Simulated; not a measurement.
All numbers below come from DFT PBE, scalar-relativistic, plane waves, PAW. All cells share a 420 eV cutoff and Γ-centred k meshes spaced at most about 0.3 Å⁻¹ (about 0.25 or finer for metals, 2π included). No spin polarisation.

All energies are static (0 K, no zero-point motion).

Compare these two cells of Zn4S3O, each relaxed at this level.

A.

```
CELL_PARAMETERS angstrom
3.52436 0.00000 0.00000
0.00000 3.52436 0.00000
0.00000 0.00000 9.89537
ATOMIC_POSITIONS crystal
Zn 0.00000 0.00000 0.79273
Zn 0.50000 0.50000 0.00000
Zn 0.00000 0.00000 0.20727
Zn 0.50000 0.50000 0.50000
S 0.50000 0.50000 0.23340
S 0.00000 0.00000 0.50000
S 0.50000 0.50000 0.76660
O 0.00000 0.00000 0.00000
```

B.

```
CELL_PARAMETERS angstrom
3.73168 0.00000 0.00000
0.00000 3.73168 0.00000
0.00000 0.00000 10.26985
ATOMIC_POSITIONS crystal
Zn 0.50000 0.00000 0.59096
Zn 0.00000 0.50000 0.86285
Zn 0.50000 0.00000 0.13715
Zn 0.00000 0.50000 0.40904
S 0.00000 0.00000 0.72662
S 0.50000 0.50000 0.00000
S 0.00000 0.00000 0.27337
O 0.50000 0.50000 0.50000
```

**Question.** Which would you expect to be lower, and how large is the difference?

**Answer.** B is lower, by 291 meV/atom. A has S and O ordered on rock salt sites, space group P4/mmm (No. 123), 15.4 Å³/atom and no gap on its mesh; B has S and O ordered on zinc blende sites, space group P-4m2 (No. 115), 17.9 Å³/atom and a gap of 1.35 eV. Counting O or S atoms around Zn (for each partner element, those within 1.25 times its shortest distance or 1.15 times the sum of covalent radii, where it is the nearest in units of that sum or under 1.3; a plus sign parts groups by distance over the sum of covalent radii; a slash parts the counts of unlike sites), A has Zn 2/5+1/6 and B has Zn 4. The lower one is the more open, so pressure narrows the difference. In A, Zn on a site of symmetry 4mm is surrounded by 1 O at 2.05 Å, 4 S at 2.51 Å and 1 S at 2.90 Å; S on a site of symmetry 4mm is surrounded by 1 Zn at 2.31 Å and 5 Zn at 2.51–2.64 Å; O has 2 Zn at 2.05 Å and 4 Zn at 2.49 Å; 3 more sites not described. In B, around Zn on its first site lie 2 O at 2.09 Å and 2 S at 2.33 Å; S on a site of symmetry 2mm has 4 Zn at 2.33 Å; O is surrounded by 4 Zn at 2.09 Å; 2 more sites not described. Both come from invented guesses. Shaken at random and relaxed again, B came back. The lowest form computed isn't among them: it has S and O ordered on zinc blende sites, space group I-42m (No. 121), 17.9 Å³/atom and lies 13 meV/atom below the best shown. Checks on B: phonons real on a 2×2×1 q mesh, imaginary between its points (to 15i cm⁻¹, which can come from the interpolation).

Kohn–Sham gaps at this level usually fall short of measured ones. The zero gap of P4/mmm may come from the functional, which often closes small gaps. Cells without such a test can be saddle points. Some types were kept out of the candidates beforehand, so the set may lack a known form.
